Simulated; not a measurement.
GaP (wurtzite), relaxed with r2SCAN in a PAW code. Space group P6_3mc (No. 186), hexagonal; a = 3.842 Å, c = 6.337 Å in the conventional setting, 20.25 Å³ an atom. Ga has 4 P at 2.36–2.37 Å; P has 4 Ga at 2.36–2.37 Å.

The axes x, y and z are those of this cell:
```
Ga P
1.0
     3.84211    0.00000    0.00000
    -1.92106    3.32737    0.00000
     0.00000    0.00000    6.33699
Ga P
2 2
Direct
  0.33333 0.66667 0.00059
  0.66667 0.33333 0.50059
  0.33333 0.66667 0.37441
  0.66667 0.33333 0.87441
```

Unstrained: PBE gives a direct gap of 1.371 eV at Γ. r2SCAN gives a direct gap of 1.740 eV at Γ. With HSE06 the gap is 2.175 eV and direct, at Γ. Meshes: PBE 12×12×4, r2SCAN 12×12×4, HSE06 6×6×4. Strains are changes of length per length, and xy shears are angles. After each strain the atoms were relaxed again with r2SCAN within the symmetry that the strain leaves, so tilts or polar shifts that break it weren't tested; points keep the names that they have in the unstrained zone. (Calculated; spin-unpolarised; the phase may be known or hypothetical.)

Task: Estimate what isotropic +1.0 % on every length does to the gap.

Result: PBE: the gap goes from 1.371 to 1.296 eV (-0.075 eV); with r2SCAN the top three valence levels at Γ, grouped 2+1 from the top over 195 meV, become 2+1 over 183 meV. r2SCAN: the gap goes from 1.740 to 1.656 eV (-0.084 eV). HSE06: the gap goes from 2.175 to 2.087 eV (-0.088 eV). The r2SCAN energy rises by 4.8 meV an atom.

Task: For epitaxial -0.5 % in the xy plane, how far does the free direction move, and what happens to the gap?

Result: The normal strain at zero normal stress is +0.17 %, 0.34 of the in-plane strain with the sign turned. PBE: the gap goes from 1.371 to 1.451 eV (+0.080 eV); least and direct gap lie within 0.04 eV, so its kind isn't settled; with r2SCAN the top three valence levels at Γ, grouped 2+1 from the top over 195 meV, become 2+1 over 252 meV. r2SCAN: the gap goes from 1.740 to 1.743 eV (+0.003 eV); it turns from direct (Γ) to indirect (Γ → (0, 0.453, 0.370)). HSE06: the gap goes from 2.175 to 2.178 eV (+0.003 eV); it turns from direct (Γ) to indirect (Γ → (0, 0.453, 0.370)).

Task: Estimate what isotropic -3.0 % on every length does to the gap.

Result: PBE: the gap goes from 1.371 to 1.385 eV (+0.014 eV); it turns from direct (Γ) to indirect (Γ → M); with r2SCAN the top three valence levels at Γ, grouped 2+1 from the top over 195 meV, become 2+1 over 242 meV. r2SCAN: the gap goes from 1.740 to 1.645 eV (-0.095 eV); it turns from direct (Γ) to indirect (Γ → M). HSE06: the gap goes from 2.175 to 2.074 eV (-0.101 eV); it turns from direct (Γ) to indirect (Γ → M). The r2SCAN energy rises by 49.5 meV an atom.

Task: Apply xy shear, engineering strain (angle) +2.5 %. How far does the gap move, against the unstrained cell?

Result: PBE: the gap goes from 1.371 to 1.275 eV (-0.096 eV); the edges move from Γ to Γ → M [(1/2, 1/2, 0)]; the M points, equivalent before, split by 355 meV, and the conduction bottom lies at those like (1/2, 1/2, 0); least and direct gap lie within 0.04 eV, so its kind isn't settled; with r2SCAN the top three valence levels at Γ, grouped 2+1 from the top over 195 meV, become 1+1+1 over 281 meV. r2SCAN: the gap goes from 1.740 to 1.514 eV (-0.226 eV); it turns from direct (Γ) to indirect (Γ → M [(1/2, 1/2, 0)]); the M points, equivalent before, split by 377 meV, and the conduction bottom lies at those like (1/2, 1/2, 0). HSE06: the gap goes from 2.175 to 1.949 eV (-0.226 eV); it turns from direct (Γ) to indirect (Γ → M [(1/2, 1/2, 0)]); the M points, equivalent before, split by 371 meV, and the conduction bottom lies at those like (1/2, 1/2, 0). The r2SCAN energy rises by 2.3 meV an atom.

Where an edge lies off the special points, it is a point of the mesh or the k point where a search put PBE's edge or least direct gap, reused for the other functionals, whose own edges may lie a little apart.

The meshes of the hybrids are coarse, so their gaps aren't converged to the digits shown.

The splittings at Γ are without spin-orbit coupling, which regroups them where it is of like size or larger.

Wall times with 4 atoms in the input: PBE single point (5 runs), 3.6 to 14 s each; r2SCAN single point (5 runs), 7 to 23 s each; HSE06 single point (5 runs), 99 s to 3.3 min each. They ran on 4 threads of Intel Xeon at 2.7 GHz. Launch command: `dft run input.yaml --threads 4 --pin off --max-ram 4608MiB --backend cpu --events-out ev --progress --plain --runs-dir out`. The times give a sense of scale, and aren't a controlled comparison. The hosts were shared, so the times are rough. The program was a development build.
